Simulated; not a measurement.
Gd vacancy in GdBRh3

Level of theory: PBEsol, collinear spin, scalar-relativistic; plane waves to 420 eV (PAW set soft_2), k-mesh 4×4×4 shifted by half a step.

The relaxed host crystal (no gap at this level of theory):

```
Gd Rh B
1.0
     4.16233    0.00000    0.00000
     0.00000    4.16233    0.00000
     0.00000    0.00000    4.16233
Gd Rh B
1 3 1
Direct
  0.00000 0.00000 0.00000
  0.00000 0.50000 0.50000
  0.50000 0.00000 0.50000
  0.50000 0.50000 0.00000
  0.50000 0.50000 0.50000
```

Supercell of 20 atoms, rows of the matrix [[-1,1,1],[1,-1,1],[1,1,-1]] times the cell vectors; Gd vacancy at (0.000, 0.000, 0.000) in fractions of the cell above. Atoms are relaxed at the host's cell. The cell loses 1 of its 4 Gd, so this is a heavily defective crystal.

Nearest atoms to the empty Gd site: in the perfect crystal Rh 2.94 Å, Rh 2.94 Å, Rh 2.94 Å, Rh 2.94 Å, Rh 2.94 Å, Rh 2.94 Å, Rh 2.94 Å, Rh 2.94 Å; relaxed Rh 2.91 Å, Rh 2.91 Å, Rh 2.91 Å, Rh 2.91 Å, Rh 2.91 Å, Rh 2.91 Å, Rh 2.91 Å, Rh 2.91 Å.

| charge | moment of the cell (μB) | gap of the cell on the mesh (eV) |
| --- | --- | --- |
| 0 | 20.77 | 0.00 |

At charge 0 the unpaired electrons sit on atoms with moments (μB): 3 Gd of 6.94.

Formation energy of the neutral defect: 6.38 eV, taking atoms from and to the elements' standard states (no corrections for gases), so it belongs to those chemical potentials alone.

Caveats: Gd without a U keeps its half-filled shell, but its 4f levels lie too near the Fermi level; open f or d shells may hold a state above the lowest; small supercell, so energies and levels can be off by tenths of an eV; the atoms kept the symmetry of the start, so a distorted state could lie lower.

Wall times, where recorded: PBEsol cell relaxation (5 atoms), 13 s; PBEsol single point (20 atoms), 14 s; PBEsol relaxation (19 atoms), 25 s. They ran on 8 threads of Arm Neoverse V2. Launch command: `dft run input.yaml --threads 8 --pin off --max-ram 14336MiB --backend cpu --events-out ev --progress --plain --runs-dir out`. This isn't a like-for-like benchmark. The machines were shared, so the times are rough. The program was a development build.
